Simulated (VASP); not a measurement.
# GaN: relaxation on RPA forces

GaN, P1 (no. 1), 2 atoms in the cell. PBE, RPA forces; PAW potentials Ga_d_GW, N_GW (PBE set).

## Input

INCAR.step1:
```
  ISMEAR = 0
  SIGMA = 0.05
  EDIFF = 1E-8
  PREC = Accurate
  LASPH = T
  LREAL = F
  LCHARG = F
  ENCUT = 500
  GGA = PE
  LWAVE = T
  ALGO = Normal
  ISYM = 0
```

INCAR.step2:
```
  ISMEAR = 0
  SIGMA = 0.05
  EDIFF = 1E-8
  PREC = Accurate
  LASPH = T
  LREAL = F
  LCHARG = F
  ENCUT = 500
  GGA = PE
  ALGO = RPAR
  LRPAFORCE = T
  LFOCKSTD = T
  NOMEGA = 8
  ISIF = 0
  PRECFOCK = Normal
  LWAVE = F
  MAXMEM = 3500
  ISYM = 0
  IBRION = 1
  NSW = 8
  EDIFFG = -0.02
  POTIM = 0.3
```

KPOINTS:
```
k-points
0
Gamma
  2 2 2
```

POSCAR:
```
GaN
1.0
    0.0000000000      2.2535006075      2.2535006075
    2.2535006075      0.0000000000      2.2535006075
    2.2535006075      2.2535006075      0.0000000000
Ga N
1 1
Direct
    0.0191000000      0.0012910000     -0.0313780000
    0.2431570000      0.2403280000      0.2306880000
```

Commands (each step's output is kept before the next begins):
```
cat potpaw_PBE.64/Ga_d_GW/POTCAR potpaw_PBE.64/N_GW/POTCAR > POTCAR
cp INCAR.step1 INCAR
mpirun -np 4 vasp_std > vasp.out
cp INCAR.step2 INCAR
mpirun -np 4 vasp_std > vasp.out
```

## Result

Largest RPA force by step (eV/Å):

| Step | Force |
|---|---|
| 1 | 1.207 |
| 2 | 0.401 |
| 3 | 0.017 |
| 4 | 0.009 |

VASP 6.6.1 took 930 s on 4 cores (Intel Xeon Platinum 8375C @ 2.90GHz (Ice Lake)), a shared host.
